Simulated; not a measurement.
A single-point calculation of SnS₂, 3R-MoS2 type with the program, at the level HSE06. The cell was relaxed with r2SCAN+rVV10 and then strained (isotropic +3.62 % on every length), with the atoms relaxed again with r2SCAN+rVV10; k points keep the names of the unstrained zone.

```yaml
crystal:
  lattice:
    - [1.8543228096, 1.0705937733, 6.3012793273]
    - [-1.8543228096, 1.0705937733, 6.3012793273]
    - [0.0, -2.1411875466, 6.3012793273]
  atoms:
    - { symbol: Sn, position: [2.251e-06, 2.251e-06, 2.251e-06] }
    - { symbol: S, position: [0.4177580772, 0.4177580772, 0.4177580772] }
    - { symbol: S, position: [0.2489063385, 0.2489063385, 0.2489063385] }
kpoints:
  mp_grid: { grid: [6, 6, 6] }
  band_path:
    path:
      - [0.0, 0.0, 0.0]
      - [-0.5, -0.5, -0.5]
      - [-0.5, -0.185910904, -0.814089096]
      - [-0.185910904, 0.185910904, -0.5]
      - [0.0, 0.0, -0.5]
      - [0.0, 0.342955452, -0.342955452]
      - [-0.342955452, 0.0, -0.657044548]
      - [-0.5, 0.0, -0.5]
      - [0.0, 0.171477726, -0.171477726]
    npoints: 1
hamiltonian:
  xc: hse06
scf:
  occupations: { method: fixed }
  n_extra_bands: 4
output:
  forces: true
  stress: true
  eigenvalues: true
```

In the abridged output below, numbers in square brackets stand for lines, or ends of lines, that were taken out.
```
Functional definition: HSE06
  parameter a = 0.25
  parameter omega = 0.11/bohr
  exchange = pbe_x - a*pbe_x_sr(omega) + a*exact_x_sr(omega)
  correlation = pbe_c
Crystal: 3 atoms, lattice volume = 75.057 Å³
Basis set: ecut = 420 eV, 1479 PW (Γ), FFT grids on a1−a3, a2−a3, a3
Bands: 17, of which v1, the nominal top of the filled ones, is band 13 counted from 1 (12 counted from 0)
Symmetry: 6 space group operations
Space group: R3m (ITA 160)
k-points: 32 of 216 (time reversal used)
[warm-up without exact exchange]
SCF 1 stopped early in 6 iterations: F = -7828.578187 eV  dr2 = 8.18e-7
[exact exchange on]
Exchange kernel: α = 0.2500, screened, ω = 0.2079 Å⁻¹, Wigner–Seitz truncation, v(0) = 1046.4992 eV·Å³, q-mesh 6×6×6
SCF 2 stopped early in 7 iterations: F = -7833.593494 eV  dr2 = 7.13e-7
hybrid outer 1: dexx = +1.237e-2 eV, tail = 3.90e-5 eV
SCF 3 converged in 6 iterations: F = -7833.593321 eV  dr2 = 5.92e-10
hybrid outer 2: dexx = +3.166e-7 eV, tail = 6.66e-9 eV, Δε = 3.46e-3 eV, ΔF = 3.99e-3 eV/Å
NSCF: frozen V_eff on 9 k-points
hybrid SCF converged: 2 outer / 13 inner (+6 warm-up)
Free energy (F): -7833.593321 eV
[1]
--- Per-component energies (eV) ---
  E_band       = -189.178656
  E_kinetic    = 395.173989
  E_local      = -1689.496093
  E_nonlocal   = 25.566371
  E_hartree    = 881.009307
  E_xc         = -453.188939
  E_vxc        = -213.527443
  E_exx        = -58.466926
  E_paw        = -5409.415694
  E_vpaw       = -351.980207
  E_ewald      = -1524.847514
  E_core_change = 0.072176
--- Forces (eV/Å), atoms counted from 1 ---
[2]
--- Stress (GPa, compression-positive) ---
       -6.522719       0.000000       0.000000
        0.000000      -6.522719       0.000000
        0.000000       0.000000      -1.802724
  P = ⅓ Tr σ = -4.9494 GPa (-49.494 kbar)
--- Band table (eV; the first three rows and the last of 32) ---
[3]
```

The rows of the band table are 0: (0, 0, 0) = Γ, 1: (0, 0, 1/6), 2: (0, 0, 1/3), 31: (-1/2, -1/2, -1/2) = T.

Question: Give the withheld lines. They hold the Fermi energy and the band table, the forces.

Answer:
```
[1]
Fermi energy:    5.259145 eV
[2]
  atom   1  Sn      0.00000      0.00000      0.00129
  atom   2  S       0.00000      0.00000    -0.33338
  atom   3  S       0.00000      0.00000      0.33206
[3]
  k-point 0: bands = […, -1.4502, 4.1169, 4.1169, 4.6358, 4.9290, 4.9290, 6.1643, 10.5902, 10.8243, 10.8243]
  k-point 1: bands = […, -1.3595, 2.2659, 3.4655, 3.6770, 4.7415, 5.0743, 7.3537, 9.9192, 11.3827, 11.3892]
  k-point 2: bands = […, -1.8739, 0.9753, 1.8626, 2.9695, 4.4021, 5.0877, 6.9598, 9.0996, 11.2244, 11.9768]
  k-point 31: bands = […, -0.6407, 2.9918, 4.0282, 4.0282, 5.0576, 5.0576, 7.1319, 10.1893, 10.7605, 10.7605]
```
The trailing digits, and the zero of the energies, depend on the potentials and thresholds.

With HSE06 the valence top lies at Γ–S₀ (0.50 of the way from Γ) and the conduction bottom at Γ, 0.90 eV higher; the smallest vertical gap, at Γ, is 1.24 eV. The mean pressure at these positions is -4.9 GPa, compression counted positive. (The program warns that its thresholds are loose for a hybrid's stress.) The largest force is 0.33 eV/Å.

Run as `dft run input.yaml --threads 4 --pin off --max-ram 3686MiB --backend cpu --events-out ev --progress --plain --runs-dir out`.

These are computed values for a spin-unpolarised cell that may be hypothetical; none is a measurement.

No spin-orbit coupling is included; it can move band edges with weight on the heavy atoms by tenths of an eV.

Time and hardware: the HSE06 single point behind this (3 atoms in its input) took 2.3 min of wall time on 4 threads (processor not recorded). The program was a development build.
